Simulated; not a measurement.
Level of theory: DFT PBE, scalar-relativistic, plane waves, PAW. All cells share a 420 eV cutoff and Γ-centred k meshes spaced at most about 0.3 Å⁻¹ (about 0.25 or finer for metals, 2π included). Spin is collinear in cells that carry moments; the others ran without spin or lost their moments.

Each guess is relaxed in cell and atoms at zero pressure, on a coarse mesh first where it starts far from rest and then on a converged one. The steps can't lower the symmetry of the start, but it can rise. Energies are static (0 K, no zero-point motion).

Two unrelaxed guesses for Na2Al2O:

A.

```yaml
crystal:
  lattice:
    - [4.19611, 0.00000, 0.00000]
    - [0.00000, 4.19611, 0.00000]
    - [0.00000, 0.00000, 5.64471]
  atoms:
    - { symbol: Na, position: [0.00000, 0.00000, 0.75020] }
    - { symbol: Na, position: [0.00000, 0.00000, 0.24980] }
    - { symbol: Al, position: [0.00000, 0.50000, 0.00000] }
    - { symbol: Al, position: [0.50000, 0.00000, 0.00000] }
    - { symbol: O, position: [0.50000, 0.50000, 0.50000] }
```

B.

```yaml
crystal:
  lattice:
    - [4.00146, 0.00000, 0.00000]
    - [-2.00073, 3.46537, 0.00000]
    - [0.00000, 0.00000, 6.31326]
  atoms:
    - { symbol: Na, position: [0.66667, 0.33333, 0.35647] }
    - { symbol: Na, position: [0.33333, 0.66667, 0.64353] }
    - { symbol: Al, position: [0.66667, 0.33333, 0.73937] }
    - { symbol: Al, position: [0.33333, 0.66667, 0.26063] }
    - { symbol: O, position: [0.00000, 0.00000, 0.00000] }
```

Question: Which guess leads to the lower structure, and by how much?

Answer: B ends lower, by 0.35 eV/atom. A: P4/mmm at 19.9 Å³/atom → P4/mmm at 21.9 Å³/atom; B: P-3m1 at 17.5 Å³/atom → P-3m1 at 17.9 Å³/atom. Counting Al or Na atoms around O (for each partner element, those within 1.25 times its shortest distance or 1.15 times the sum of covalent radii, where it is the nearest in units of that sum or under 1.3; the shortest distance is added where it is long for a bond), the end of A has O 8 from 2.8 Å and the end of B has O 6 from 2.2 Å. End of A. Conventional cell: a = 3.517 Å, c = 8.865 Å. Na has 1 Na at 2.47 Å, 4 O at 2.78 Å and 4 Na at 3.52 Å; around Al lie 4 Al at 2.49 Å; around O lie 8 Na at 2.78 Å and 4 O at 3.52 Å. End of B. Conventional cell: a = 3.017 Å, c = 11.352 Å. Around Na lie 6 Na at 3.02 Å, 3 Al at 3.23 Å and 3 Na at 3.55 Å; around Al lie 3 O at 2.24 Å, 6 Al at 3.02 Å and 3 Na at 3.23 Å; around O lie 6 Al at 2.24 Å.

Ends held by symmetry can be saddle points. The magnetic state reached may not be the lowest. Some structure types and database cells were kept out of the candidates from the start, so a known form may be missing.
